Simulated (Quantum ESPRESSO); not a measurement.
# KF (Carobbiite): modes at Γ and the response to a field, part 3 of 4

Which modes does KF (Carobbiite) have at the zone centre?

Quantum ESPRESSO 7.5; DFT LDA, scalar-relativistic, plane waves, PseudoDojo norm-conserving pseudopotentials.

So far. Step 6 (Zone-centre analysis): The rule moves no optical mode by more than 0.1 cm⁻¹. Step 7 (The LO-TO splitting (1 0 0)): The field moves one mode, from 211 to 340 cm⁻¹; the others stay.

### Step 9. Zone-centre response, volume × 0.94

It starts from a fresh copy of the ground state of step 8.

Input file ph.in:

```
phonons
&INPUTPH
  prefix = 'x'
  outdir = './tmp'
  fildyn = 's.dyn'
  tr2_ph = 1.0d-18
  epsil  = .true.
/
0.000000000000 0.000000000000 0.000000000000
```

Command:

```
$ OMP_NUM_THREADS=1 mpirun -n 4 ph.x -nk 4 -in ph.in > ph.out
```

Log:

```text
[banners, grids, parts of the stress and lines that vanish by symmetry left out]
[banner, memory and clock lines left out]
Program PHONON v.7.5

     ./tmp/x.save/

     IMPORTANT: XC functional enforced from input :
     Exchange-correlation= PW
                           (   1   4   0   0   0   0   0)
     Any further DFT definition will be discarded
     Please, verify this is what you really want

     G-vector sticks info

     Reading collected, re-writing distributed wavefunctions in ./tmp/

     Number and degeneracy of irreps per q-point
       N         xq(1)         xq(2)         xq(3)   N irreps
       1   0.000000000   0.000000000   0.000000000       2
        3   3

     Calculation of q =    0.0000000   0.0000000   0.0000000

     phonons

     bravais-lattice index     =            0
     lattice parameter (alat)  =       6.7520  a.u.
     unit-cell volume          =     217.6582 (a.u.)^3
     number of atoms/cell      =            2
     number of atomic types    =            2
     kinetic-energy cut-off    =      92.0000  Ry
     charge density cut-off    =     368.0000  Ry
     convergence threshold     =      1.0E-18
     beta                      =       0.7000
     number of iterations used =            4
     Exchange-correlation= PW
                           (   1   4   0   0   0   0   0)

     celldm(1)=    6.75196  celldm(2)=    0.00000  celldm(3)=    0.00000
     celldm(4)=    0.00000  celldm(5)=    0.00000  celldm(6)=    0.00000

     crystal axes: (cart. coord. in units of alat)
               a(1) = ( -0.7071  0.0000  0.7071 )
               a(2) = (  0.0000  0.7071  0.7071 )
               a(3) = ( -0.7071  0.7071  0.0000 )

     reciprocal axes: (cart. coord. in units 2 pi/alat)
               b(1) = ( -0.7071 -0.7071  0.7071 )
               b(2) = (  0.7071  0.7071  0.7071 )
               b(3) = ( -0.7071  0.7071 -0.7071 )

     Atoms inside the unit cell:

     Cartesian axes

     site n.  atom      mass           positions (alat units)
        1  K      39.0983   tau(    1) = (    0.00000    0.00000    0.00000  )
        2  F      18.9984   tau(    2) = (   -0.70711    0.70711    0.70711  )

     Computing dynamical matrix for
                    q = (   0.0000000   0.0000000   0.0000000 )

     49 Sym.Ops. (with q -> -q+G )

     G cutoff =  424.9601  (  25893 G-vectors)     FFT grid: ( 45, 45, 45)
     number of k points=    29
                       cart. coord. in units 2pi/alat
        k(    1) = (   0.0000000   0.0000000   0.0000000), wk =   0.0039062
        k(    2) = (  -0.0883883   0.0883883  -0.0883883), wk =   0.0312500
        k(    3) = (  -0.1767767   0.1767767  -0.1767767), wk =   0.0312500
        [... further k-points left out ...]

     PseudoPot. # 1 for K  read from file:
     ./pseudo/K.upf
     Pseudo is Norm-conserving + core correction, Zval =  9.0
     Using radial grid of 2170 points,  6 beta functions with:
                l(1) =   0
                l(2) =   0
                l(3) =   1
                l(4) =   1
                l(5) =   2
                l(6) =   2

     PseudoPot. # 2 for F  read from file:
     ./pseudo/F.upf
     Pseudo is Norm-conserving + core correction, Zval =  7.0
     Using radial grid of  824 points,  5 beta functions with:
                l(1) =   0
                l(2) =   0
                l(3) =   1
                l(4) =   1
                l(5) =   2

     Mode symmetry, O_h (m-3m)  point group:

     Electric field:
     Dielectric constant
     Born effective charges as d Force / d E

     Atomic displacements:
     There are    2 irreducible representations

     Representation     1      3 modes -  To be done

     Representation     2      3 modes -  To be done

     Alpha used in Ewald sum =   2.8000

     Electric Fields Calculation

      iter #   1   av.it.:   6.3
      thresh= 1.000E-02 alpha_mix =  0.700 |ddv_scf|^2 =  3.095E-08

      iter #   2   av.it.:  12.5
      thresh= 1.759E-05 alpha_mix =  0.700 |ddv_scf|^2 =  4.864E-09

      iter #   3   av.it.:  12.0
      thresh= 6.974E-06 alpha_mix =  0.700 |ddv_scf|^2 =  2.949E-11

      iter #   4   av.it.:  12.0
      thresh= 5.431E-07 alpha_mix =  0.700 |ddv_scf|^2 =  1.080E-12

      iter #   5   av.it.:  11.6
      thresh= 1.039E-07 alpha_mix =  0.700 |ddv_scf|^2 =  1.523E-14

      iter #   6   av.it.:  12.1
      thresh= 1.234E-08 alpha_mix =  0.700 |ddv_scf|^2 =  1.264E-16

      iter #   7   av.it.:  11.6
      thresh= 1.124E-09 alpha_mix =  0.700 |ddv_scf|^2 =  5.519E-18

      iter #   8   av.it.:  11.8
      thresh= 2.349E-10 alpha_mix =  0.700 |ddv_scf|^2 =  6.935E-21

     End of electric fields calculation

          Dielectric constant in cartesian axis

          (       2.142018810      -0.000000000      -0.000000000 )
          (      -0.000000000       2.142018810       0.000000000 )
          (      -0.000000000       0.000000000       2.142018810 )

          Effective charges (d Force / dE) in cartesian axis without acoustic sum rule applied (asr)

           atom    1  K     Mean Z*:        1.16203
      Ex  (        1.16203       -0.00000       -0.00000 )
      Ey  (       -0.00000        1.16203       -0.00000 )
      Ez  (       -0.00000        0.00000        1.16203 )
           atom    2  F     Mean Z*:       -1.16211
      Ex  (       -1.16211       -0.00000        0.00000 )
      Ey  (       -0.00000       -1.16211       -0.00000 )
      Ez  (        0.00000       -0.00000       -1.16211 )

          Effective charges Sum: Mean:       -0.00009
             -0.00009       -0.00000        0.00000
             -0.00000       -0.00009       -0.00000
              0.00000       -0.00000       -0.00009

          Effective charges (d Force / dE) in cartesian axis with asr applied:
           atom    1  K     Mean Z*:        1.16207
      E*x (        1.16207       -0.00000       -0.00000 )
      E*y (       -0.00000        1.16207        0.00000 )
      E*z (       -0.00000        0.00000        1.16207 )
           atom    2  F     Mean Z*:       -1.16207
      E*x (       -1.16207        0.00000        0.00000 )
      E*y (        0.00000       -1.16207       -0.00000 )
      E*z (        0.00000       -0.00000       -1.16207 )

     Representation #   1 modes #   1   2   3

     Self-consistent Calculation

      iter #   1   av.it.:   7.0
      thresh= 1.000E-02 alpha_mix =  0.700 |ddv_scf|^2 =  7.389E-07

      iter #   2   av.it.:  12.1
      thresh= 8.596E-05 alpha_mix =  0.700 |ddv_scf|^2 =  7.898E-09

      iter #   3   av.it.:  12.8
      thresh= 8.887E-06 alpha_mix =  0.700 |ddv_scf|^2 =  6.408E-10

      iter #   4   av.it.:  12.4
      thresh= 2.531E-06 alpha_mix =  0.700 |ddv_scf|^2 =  6.188E-12

      iter #   5   av.it.:  12.6
      thresh= 2.488E-07 alpha_mix =  0.700 |ddv_scf|^2 =  1.259E-13

      iter #   6   av.it.:  12.4
      thresh= 3.548E-08 alpha_mix =  0.700 |ddv_scf|^2 =  3.644E-16

      iter #   7   av.it.:  12.0
      thresh= 1.909E-09 alpha_mix =  0.700 |ddv_scf|^2 =  1.897E-17

      iter #   8   av.it.:  12.1
      thresh= 4.356E-10 alpha_mix =  0.700 |ddv_scf|^2 =  4.183E-20

     End of self-consistent calculation

     Convergence has been achieved

     Representation #   2 modes #   4   5   6

     Self-consistent Calculation

      iter #   1   av.it.:   7.0
      thresh= 1.000E-02 alpha_mix =  0.700 |ddv_scf|^2 =  6.058E-07

      iter #   2   av.it.:  12.2
      thresh= 7.783E-05 alpha_mix =  0.700 |ddv_scf|^2 =  7.244E-08

      iter #   3   av.it.:  12.0
      thresh= 2.692E-05 alpha_mix =  0.700 |ddv_scf|^2 =  7.868E-10

      iter #   4   av.it.:  11.8
      thresh= 2.805E-06 alpha_mix =  0.700 |ddv_scf|^2 =  1.059E-12

      iter #   5   av.it.:  12.2
      thresh= 1.029E-07 alpha_mix =  0.700 |ddv_scf|^2 =  2.148E-14

      iter #   6   av.it.:  12.0
      thresh= 1.466E-08 alpha_mix =  0.700 |ddv_scf|^2 =  1.210E-16

      iter #   7   av.it.:  12.6
      thresh= 1.100E-09 alpha_mix =  0.700 |ddv_scf|^2 =  8.348E-19

     End of self-consistent calculation

     Convergence has been achieved

     Number of q in the star =    1
     List of q in the star:
          1   0.000000000   0.000000000   0.000000000

          Dielectric constant in cartesian axis

          (       2.142018810      -0.000000000      -0.000000000 )
          (      -0.000000000       2.142018810       0.000000000 )
          (      -0.000000000       0.000000000       2.142018810 )

          Effective charges (d Force / dE) in cartesian axis without acoustic sum rule applied (asr)

           atom    1  K     Mean Z*:        1.16203
      Ex  (        1.16203       -0.00000       -0.00000 )
      Ey  (       -0.00000        1.16203       -0.00000 )
      Ez  (       -0.00000        0.00000        1.16203 )
           atom    2  F     Mean Z*:       -1.16211
      Ex  (       -1.16211       -0.00000        0.00000 )
      Ey  (       -0.00000       -1.16211       -0.00000 )
      Ez  (        0.00000       -0.00000       -1.16211 )

          Effective charges Sum: Mean:       -0.00009
             -0.00009       -0.00000        0.00000
             -0.00000       -0.00009       -0.00000
              0.00000       -0.00000       -0.00009

          Effective charges (d Force / dE) in cartesian axis with asr applied:
           atom    1  K     Mean Z*:        1.16207
      E*x (        1.16207       -0.00000       -0.00000 )
      E*y (       -0.00000        1.16207        0.00000 )
      E*z (       -0.00000        0.00000        1.16207 )
           atom    2  F     Mean Z*:       -1.16207
      E*x (       -1.16207        0.00000        0.00000 )
      E*y (        0.00000       -1.16207       -0.00000 )
      E*z (        0.00000       -0.00000       -1.16207 )

     Diagonalizing the dynamical matrix

     q = (    0.000000000   0.000000000   0.000000000 )

 **************************************************************************
     freq (    1) =      -0.099198 [THz] =      -3.308882 [cm-1]
     freq (    2) =      -0.099198 [THz] =      -3.308882 [cm-1]
     freq (    3) =      -0.099198 [THz] =      -3.308882 [cm-1]
     freq (    4) =       7.300168 [THz] =     243.507402 [cm-1]
     freq (    5) =       7.300168 [THz] =     243.507402 [cm-1]
     freq (    6) =       7.300168 [THz] =     243.507402 [cm-1]
 **************************************************************************

     Mode symmetry, O_h (m-3m)  point group:

     freq (   1-   3) =         -3.3  [cm-1]   --> T_1u G_15  G_4- I
     freq (   4-   6) =        243.5  [cm-1]   --> T_1u G_15  G_4- I
```

Run time: 2.1 min. Hardware: 4 MPI ranks of Arm Neoverse V1, shared host; 8.6 min of CPU time.

Numbers from this step:

| Property | Result |
| --- | --- |
| miss of the charge sum rule | 8.00e-5 e |
| largest acoustic frequency at the zone centre before the sum rule | -3.31 cm⁻¹ |
| highest optical zone-centre mode (no LO-TO term) | 243.5 cm⁻¹ |
| lowest optical zone-centre mode | 243.5 cm⁻¹ |
| mean high-frequency dielectric constant | 2.142 |
| largest Born charge in size (third of the trace) | 1.162 e |

Born charge (rows field, columns displacement), before the sum rule (e), principal values of the symmetric part by kind of site:

```
atom  atoms with these values    low  middle   high   mean
  K1                        1   1.16    1.16   1.16   1.16
  F2                        1  -1.16   -1.16  -1.16  -1.16
```

In full for K1:

```
1.16 0.00 0.00
0.00 1.16 0.00
0.00 0.00 1.16
```

High-frequency dielectric tensor:

```
2.14 0.00 0.00
0.00 2.14 0.00
0.00 0.00 2.14
```

The highest optical mode without the LO-TO term lies at 243.5 cm⁻¹.

### Step 10. Self-consistent run for the response, volume × 0.97

Input file scf.in:

```
&CONTROL
  calculation = 'scf'
  prefix      = 'x'
  outdir      = './tmp'
  pseudo_dir  = './pseudo'
  tprnfor     = .true.
  tstress     = .true.
/
&SYSTEM
  ibrav       = 0
  nat         = 2
  ntyp        = 2
  ecutwfc     = 92.0
  occupations = 'fixed'
  nbnd        = 10
/
&ELECTRONS
  conv_thr         = 1.0d-12
  mixing_beta      = 0.7
  electron_maxstep = 100
/
ATOMIC_SPECIES
 K      39.0983  K.upf
 F      18.9984  F.upf
CELL_PARAMETERS angstrom
    -2.553078213    0.000000000    2.553078213
     0.000000000    2.553078213    2.553078213
    -2.553078213    2.553078213    0.000000000
ATOMIC_POSITIONS crystal
 K      0.000000000   0.000000000   0.000000000
 F      0.500000000   0.500000000   0.500000000
K_POINTS automatic
 8 8 8 0 0 0
```

Command:

```
$ OMP_NUM_THREADS=1 mpirun -n 4 pw.x -nk 4 -in scf.in > scf.out
```

Log:

```text
[banners, grids, parts of the stress and lines that vanish by symmetry left out]
[banner, memory and clock lines left out]
Program PWSCF v.7.5

[...]
kinetic-energy cutoff     =      92.0000  Ry
     charge density cutoff     =     368.0000  Ry
     scf convergence threshold =      1.0E-12
[...]
Exchange-correlation= SLA  PW   NOGX NOGC
                           (   1   4   0   0   0   0   0)
[...]
48 Sym. Ops., with inversion, found
[...]
number of k points=    29
[...]
End of self-consistent calculation
[...]
highest occupied, lowest unoccupied level (ev):     2.1333    8.7096
!    total energy              =    -109.23265823 Ry
[...]
convergence has been achieved in  11 iterations
[...]
atom    1 type  1   force =     0.00000000    0.00000000    0.00000000
     atom    2 type  2   force =     0.00000000    0.00000000    0.00000000
     Total force =     0.000000     Total SCF correction =     0.000000
[...]
total   stress  (Ry/bohr**3)                   (kbar)     P=       14.37
[...]
XML data file, charge density, pseudopotentials, collected wavefunctions
```

Run time: 7.4 s. Hardware: 4 MPI ranks; 29 s of CPU time.

Read from the output:

```
volume per atom   : 16.64 Å³
pressure          : 1.437 GPa
gap on the k-mesh : 6.576 eV
```

### Step 11. Zone-centre response, volume × 0.97

It starts from a fresh copy of the ground state of step 10.

ph.in is that of step 9.

Command:

```
$ OMP_NUM_THREADS=1 mpirun -n 4 ph.x -nk 4 -in ph.in > ph.out
```

Log:

```text
[banners, grids, parts of the stress and lines that vanish by symmetry left out]
[banner, memory and clock lines left out]
Program PHONON v.7.5

[...]
Exchange-correlation= PW
                           (   1   4   0   0   0   0   0)
[...]
kinetic-energy cut-off    =      92.0000  Ry
     charge density cut-off    =     368.0000  Ry
     convergence threshold     =      1.0E-18
[...]
Exchange-correlation= PW
                           (   1   4   0   0   0   0   0)
[...]
q = (   0.0000000   0.0000000   0.0000000 )
     49 Sym.Ops. (with q -> -q+G )
     G cutoff =  433.9544  (  26717 G-vectors)     FFT grid: ( 45, 45, 45)
     number of k points=    29
[...]
Mode symmetry, O_h (m-3m)  point group:
[...]
Dielectric constant
[...]
End of electric fields calculation
          Dielectric constant in cartesian axis
          (       2.117984470      -0.000000000       0.000000000 )
[...]
Ey  (        0.00000        1.15605       -0.00000 )
      Ez  (        0.00000       -0.00000        1.15605 )
           atom    2  F     Mean Z*:       -1.15613
      Ex  (       -1.15613       -0.00000       -0.00000 )
      Ey  (       -0.00000       -1.15613        0.00000 )
      Ez  (       -0.00000        0.00000       -1.15613 )
          Effective charges Sum: Mean:       -0.00008
[...]
Effective charges (d Force / dE) in cartesian axis with asr applied:
           atom    1  K     Mean Z*:        1.15609
[...]
atom    2  F     Mean Z*:       -1.15609
[...]
q = (    0.000000000   0.000000000   0.000000000 )
[...]
freq (    1) =      -0.099335 [THz] =      -3.313466 [cm-1]
     freq (    2) =      -0.099335 [THz] =      -3.313466 [cm-1]
     freq (    3) =      -0.099335 [THz] =      -3.313466 [cm-1]
     freq (    4) =       6.800917 [THz] =     226.854159 [cm-1]
     freq (    5) =       6.800917 [THz] =     226.854159 [cm-1]
     freq (    6) =       6.800917 [THz] =     226.854159 [cm-1]
[...]
Mode symmetry, O_h (m-3m)  point group:
     freq (   1-   3) =         -3.3  [cm-1]   --> T_1u G_15  G_4- I
     freq (   4-   6) =        226.9  [cm-1]   --> T_1u G_15  G_4- I
```

Wall time 2.1 min (4 MPI ranks).

Read from the output:

- highest optical zone-centre mode (no LO-TO term): 226.8 cm⁻¹
- lowest optical zone-centre mode: 226.8 cm⁻¹
- mean high-frequency dielectric constant: 2.118
- largest Born charge in size (third of the trace): 1.156 e

Born charge (rows field, columns displacement), before the sum rule (e), principal values of the symmetric part by kind of site:

```
atom  atoms with these values    low  middle   high   mean
  K1                        1   1.16    1.16   1.16   1.16
  F2                        1  -1.16   -1.16  -1.16  -1.16
```

In full for K1:

```
1.16 0.00 0.00
0.00 1.16 0.00
0.00 0.00 1.16
```

The highest optical mode without the LO-TO term lies at 226.8 cm⁻¹, -16.7 from the run before.

### Step 12. Self-consistent run for the response, volume × 1.03

Edit scf.in of step 10 so:

```diff
@@ -25,5 +25,5 @@
 CELL_PARAMETERS angstrom
-    -2.553078213    0.000000000    2.553078213
-     0.000000000    2.553078213    2.553078213
-    -2.553078213    2.553078213    0.000000000
+    -2.604669451    0.000000000    2.604669451
+     0.000000000    2.604669451    2.604669451
+    -2.604669451    2.604669451    0.000000000
 ATOMIC_POSITIONS crystal
```

Command:

```
$ OMP_NUM_THREADS=1 mpirun -n 4 pw.x -nk 4 -in scf.in > scf.out
```

Log:

```text
[banners, grids, parts of the stress and lines that vanish by symmetry left out]
[banner, memory and clock lines left out]
Program PWSCF v.7.5

[...]
kinetic-energy cutoff     =      92.0000  Ry
     charge density cutoff     =     368.0000  Ry
     scf convergence threshold =      1.0E-12
[...]
Exchange-correlation= SLA  PW   NOGX NOGC
                           (   1   4   0   0   0   0   0)
[...]
48 Sym. Ops., with inversion, found
[...]
number of k points=    29
[...]
End of self-consistent calculation
[...]
highest occupied, lowest unoccupied level (ev):     1.6488    7.8760
!    total energy              =    -109.23269595 Ry
[...]
convergence has been achieved in  12 iterations
[...]
atom    1 type  1   force =     0.00000000    0.00000000   -0.00000000
     atom    2 type  2   force =    -0.00000000   -0.00000000    0.00000000
     Total force =     0.000000     Total SCF correction =     0.000000
[...]
total   stress  (Ry/bohr**3)                   (kbar)     P=      -12.11
[...]
XML data file, charge density, pseudopotentials, collected wavefunctions
```

The job ended after 8 s (4 MPI ranks).

This step gave:

```
volume per atom   : 17.67 Å³
pressure          : -1.211 GPa
gap on the k-mesh : 6.227 eV
```

### Step 13. Linear response at Γ, volume × 1.03

It starts from a fresh copy of the ground state of step 12.

ph.in is that of step 11.

Command:

```
$ OMP_NUM_THREADS=1 mpirun -n 4 ph.x -nk 4 -in ph.in > ph.out
```

Log:

```text
[banners, grids, parts of the stress and lines that vanish by symmetry left out]
[banner, memory and clock lines left out]
Program PHONON v.7.5

[...]
Exchange-correlation= PW
                           (   1   4   0   0   0   0   0)
[...]
kinetic-energy cut-off    =      92.0000  Ry
     charge density cut-off    =     368.0000  Ry
     convergence threshold     =      1.0E-18
[...]
Exchange-correlation= PW
                           (   1   4   0   0   0   0   0)
[...]
q = (   0.0000000   0.0000000   0.0000000 )
     49 Sym.Ops. (with q -> -q+G )
     G cutoff =  451.6698  (  28475 G-vectors)     FFT grid: ( 45, 45, 45)
     number of k points=    29
[...]
Mode symmetry, O_h (m-3m)  point group:
[...]
Dielectric constant
[...]
End of electric fields calculation
          Dielectric constant in cartesian axis
          (       2.073960220      -0.000000000       0.000000000 )
[...]
Ey  (        0.00000        1.14625       -0.00000 )
      Ez  (       -0.00000       -0.00000        1.14625 )
           atom    2  F     Mean Z*:       -1.14632
      Ex  (       -1.14632        0.00000       -0.00000 )
      Ey  (        0.00000       -1.14632        0.00000 )
      Ez  (       -0.00000        0.00000       -1.14632 )
          Effective charges Sum: Mean:       -0.00007
[...]
Effective charges (d Force / dE) in cartesian axis with asr applied:
           atom    1  K     Mean Z*:        1.14629
[...]
atom    2  F     Mean Z*:       -1.14629
[...]
q = (    0.000000000   0.000000000   0.000000000 )
[...]
freq (    1) =      -0.097466 [THz] =      -3.251128 [cm-1]
     freq (    2) =      -0.097466 [THz] =      -3.251128 [cm-1]
     freq (    3) =      -0.097466 [THz] =      -3.251128 [cm-1]
     freq (    4) =       5.869525 [THz] =     195.786264 [cm-1]
     freq (    5) =       5.869525 [THz] =     195.786264 [cm-1]
     freq (    6) =       5.869525 [THz] =     195.786264 [cm-1]
[...]
Mode symmetry, O_h (m-3m)  point group:
     freq (   1-   3) =         -3.3  [cm-1]   --> T_1u G_15  G_4- I
     freq (   4-   6) =        195.8  [cm-1]   --> T_1u G_15  G_4- I
```

It took 2.2 min on 4 MPI ranks.

This step gave:

```yaml
miss_of_the_charge_sum_rule: 7.00e-5 e
largest_acoustic_frequency_at_the_zone_centre_before_the_sum_rule: -3.25 cm⁻¹
highest_optical_zone_centre_mode_no_lo_to_term: 195.8 cm⁻¹
lowest_optical_zone_centre_mode: 195.8 cm⁻¹
mean_high_frequency_dielectric_constant: 2.074
largest_born_charge_in_size_third_of_the_trace: 1.146 e
```

Born charge (rows field, columns displacement), before the sum rule (e), principal values of the symmetric part by kind of site:

```
atom  atoms with these values    low  middle   high   mean
  K1                        1   1.15    1.15   1.15   1.15
  F2                        1  -1.15   -1.15  -1.15  -1.15
```

In full for F2:

```
-1.15  0.00  0.00
 0.00 -1.15  0.00
 0.00  0.00 -1.15
```

The highest optical mode without the LO-TO term lies at 195.8 cm⁻¹, -31.1 from the run before.

(Continued in part 4 of 4.)

[Host names and launcher messages were left out of these logs when they were recorded.]

[Logs are printed without paths, hosts, clocks, repeated set-up lines and the standing remarks that a program may print on its own settings, such as how far it seeks lower states.]

[Hosts, paths, dates, database ids (printed as entryN), source tags and the programs' standing remarks are cut or masked in the printed files.]
